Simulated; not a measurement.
## AuCl3 (ReO3-type structure)

Method: PBE, scalar-relativistic; no spin polarisation; PAW, 420 eV, Γ-centred 6×6×6 mesh, 0.05 eV Gaussian smearing. The datasets are the program's generated set soft_2.

```
Au Cl
1.0
     4.95796    0.00000    0.00000
     0.00000    4.95796    0.00000
     0.00000    0.00000    4.95796
Au Cl
1 3
Direct
  0.00000 0.00000 0.00000
  0.50000 0.00000 0.00000
  0.00000 0.00000 0.50000
  0.00000 0.50000 0.00000
```

This is a trial structure; measured cells of the compound in the Crystallography Open Database are in space group P21/c. The ideal cubic cell shuts out tilts of the octahedra, which such structures often take.

The run above is the reference. The same cell was run again with other input settings; several of them aren't fit for production, so the rows show the settings' effect and aren't properties of the material.

| keys changed | outcome | ΔE (meV/atom) | P (GPa) | gap on the mesh (eV) | cell moment (μB) | largest force component (eV/Å) | SCF iterations | rough core-seconds | new warnings |
| --- | --- | --- | --- | --- | --- | --- | --- | --- | --- |
| none (reference) | converged | 0.0 | 0.0 | metal | – | 0.000 | – | – | – |
| hamiltonian.dispersion: "d3bjatm" | converged | – | -1.0 | metal | – | 0.000 | 6 | 3 | – |
| scf.lower_state_search: "full"; scf.initial_density.chi_scale: 0.0; basis.ecutwfc: 420 → "350 eV" | converged | 1.9 | 0.0 | metal | – | 0.000 | 10 | 90 | cutoff below recommended |
| hamiltonian.hubbard: {"sites": [{"species": "Au", "l": "d", "u_eff": 4.0}], "double_counting": "fll"} | converged | – | 0.7 | metal | – | 0.000 | 8 | 5 | filled band counts differ across k points |
| kpoints.mp_grid.shift: [0.5, 0.5, 0.5]; basis.xc_grid: 3; scf.eigensolver.kind: "davidson" | converged | -17.8 | -0.3 | metal | – | 0.000 | 6 | 2.5 | – |
| scf.mixing.preconditioner: "resta"; crystal.symmetry: {"detect": false}; hamiltonian.xc: "pbe" → "revpbe" | converged | – | 1.2 | metal | – | 0.000 | 7 | 30 | – |
| scf.convergence.dr2_threshold: 1e-05; scf.mixing.algorithm: "anderson"; scf.mixing.beta: 0.05; scf.mixing.ndim: 8 | converged | 0.0 | 0.0 | metal | – | 0.000 | 9 | 4 | force scf threshold loose; stress scf threshold loose |
| scf.lower_state_search: "off" | converged | 0.0 | 0.0 | metal | – | 0.000 | 6 | 3 | – |

These changes also left energy (to 0.1 meV/atom), pressure, gap, moment and forces as in the reference: scf.n_extra_bands: 2.

ΔE is the energy with the smearing extrapolated to zero. It is left out where the change alters the Hamiltonian or the spin treatment. The varied runs start from atomic densities (corrected by the program's trained start where that serves), with the default search for lower states unless a row changes it.

(1) What happens with these changes: hamiltonian.xc: "pbe" → "pbesol"; scf.convergence.dr2_threshold: 0.0001; hamiltonian.hubbard: {"sites": [{"species": "Au", "l": "d", "u_eff": 2.0}], "double_counting": "amf"}?

Answer:

(1) outcome converged, P (GPa) -2.4, gap on the mesh (eV) metal, largest force component (eV/Å) 0.000, SCF iterations 6, rough core-seconds 5, new warnings filled band counts differ across k points; force scf threshold loose; stress scf threshold loose.

The pair part of a dispersion correction pulls inward (a three-body part mostly pushes out), and in metals and ionic crystals with large ions it often overbinds.

Of the reference: Spin–orbit coupling, which matters for such heavy elements, is left out. The program warned that the potential is rough where the density is thin (voids or gaps), so long spacings are poorly fixed. Compounds of this kind are often insulators, so the metal found may come from the functional, which lacks a U or exact exchange, or from the structure.

Hardware for the timed runs behind this: 2 threads of Arm Neoverse V1. The hosts were shared, and the program was a development build.
